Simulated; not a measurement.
Input

```yaml
crystal:
  lattice:
    - [0.0, 2.8005020785, 2.8005020785]
    - [2.8005020785, 0.0, 2.8005020785]
    - [2.8005020785, 2.8005020785, 0.0]
  atoms:
    - { symbol: Ca, position: [0.0, 0.0, 0.0] }
hamiltonian:
  xc: revpbe
  pseudopotentials:
    kind: paw
    paw:
      Ca: "pseudopotentials/Ca.paw"
basis:
  ecutwfc: 420
  fft_grid_basis: typed
kpoints:
  mp_grid: { grid: [5, 5, 5], shift: [0, 0, 0] }
magnetization:
  spin_polarized: false
scf:
  occupations: { method: fermi_dirac, width: 0.1 }
```

Output

```
Engine: dft, x86_64-unknown-linux-gnu
Pseudopotentials: kind: paw
Pseudopotential: Ca, paw, valence charge 10, recommended cutoff 420 eV (normal) 
Functional definition: revPBE
  parameter kappa = 1.245
  parameter beta = 0.06672455060314922
  exchange = pbe_x(kappa = kappa, mu = beta*pi^2/3)
  correlation = pbe_c(beta = beta)
Crystal: 1 atoms, lattice volume = 43.928 Å³
Basis set: ecut = 420 eV, 869 PW (Γ)
Bands: 9, of which v1, the nominal top of the filled ones, is band 5 counted from 1 (4 counted from 0)
Symmetry: 48 space group operations
Space group: Fm-3m (ITA 225), of the structure as read, at distance tolerance 3.5e-5 Å
k-points: 10 of 125
Non-local potential: Ca, projectors of the file, l = 0: 3, l = 1: 2, l = 2: 2
PAW form: soft (Blöchl's): semilocal exchange-correlation on the pseudo side does not see the compensation charge
PAW frozen core: Ca, regenerated for the run's functional, and the local potential with it (the file was generated under x = pbe(κ = 0.804, μ = 0.2195149727645171), c = pbe(β = 0.06672455060314922))
PAW one-centre angular grid: Ca, 110 points (default); XC on 64 Gauss nodes
Initial density: superposition of atomic densities (neutral atoms: chi_scale 0, normalization atom), corrected by the library's trained network
Initial wavefunctions: pseudopotential atomic-orbital guess
Functional: x = revpbe(κ = 1.245, μ = 0.2195149727645171), c = pbe(β = 0.06672455060314922)
SCF iter   1: F=—  HF=-1819.994146 eV  |F-HF|=—  |Δ(HF+E_count)|=         —  Δρ=1.17e-3  dr2=3.42e-4  ethr=1.77e-3  ⟨swp⟩=5.4  Hψ=692  notcnv=0
SCF iter   2: F=—  HF=-1819.994871 eV  |F-HF|=—  |Δ(HF+E_count)|=   7.24e-4  Δρ=6.93e-4  dr2=1.22e-4  ethr=3.42e-6  ⟨swp⟩=2.6  Hψ=221  notcnv=0
SCF iter   3: F=—  HF=-1819.995095 eV  |F-HF|=—  |Δ(HF+E_count)|=   2.24e-4  Δρ=1.72e-4  dr2=2.85e-5  ethr=1.22e-6  ⟨swp⟩=3.0  Hψ=153  notcnv=0
SCF iter   4: F=—  HF=-1819.995087 eV  |F-HF|=—  |Δ(HF+E_count)|=   7.44e-6  Δρ=1.08e-4  dr2=9.81e-6  ethr=2.85e-7  ⟨swp⟩=1.4  Hψ=96  notcnv=0
iter 5 did not close the SCF: its close was put off for the readings that it lacked (scf_convergence_deferred on its scf_iter line)
SCF iter   5: F=-1819.995084 eV  HF=-1819.995084 eV  |F-HF|=1.46e-7  |Δ(HF+E_count)|=   2.98e-6  Δρ=1.72e-5  dr2=4.17e-8  ethr=9.81e-8  ⟨swp⟩=2.4  Hψ=141  notcnv=0
SCF iter   6: F=-1819.995084 eV  HF=-1819.995084 eV  |F-HF|=1.00e-8  |Δ(HF+E_count)|=   1.57e-7  Δρ=5.51e-6  dr2=2.46e-8  ethr=4.17e-10  ⟨swp⟩=1.0  Hψ=277  notcnv=0
SCF 1 converged in 6 iterations: F = -1819.995084 eV  dr2 = 2.46e-8
SCF converged after 6 iterations
Free energy (F): -1819.995084 eV
Harris-Foulkes:  -1819.995084 eV  (|F-HF|=1.00e-8)
Internal energy: -1819.954798 eV  (E = F + TS)
E sigma→0 (E₀):  -1819.974941 eV
Entropy (-TS):   -0.040286 eV (-40.286 meV/atom)
Fermi energy:    4.713420 eV
--- Per-component energies (eV) ---
  E_band       = -178.182221
  E_kinetic    = 275.393036
  E_local      = -860.282383  (includes V_loc(G=0)·N_el)
  E_nonlocal   = 62.801573
  E_hartree    = 288.635632
  E_xc         = -136.242445
  E_vxc        = -169.347456  (∫ρ·V_xc dr)
  E_paw        = -860.860723  (= ΣΔE_a)
  E_vpaw       = -64.014595  (= ΣTr[D̂ρ^β])
  E_aug_tail   = -0.000006  (compensation charges beyond the density's cutoff)
  E_ewald      = -589.362073
  E_core_change = -0.037408  (= ΣΔE_core)
  E_smearing   = -0.040286  (= −TS)
  E_closure    = 0.000000  (closes the sum)
  Σ components = -1819.995084   (vs F -1819.995084, Δ=0.00e0)
```

The run behind this took 0.2 s on 4 threads (processor not recorded). The program was a development build.
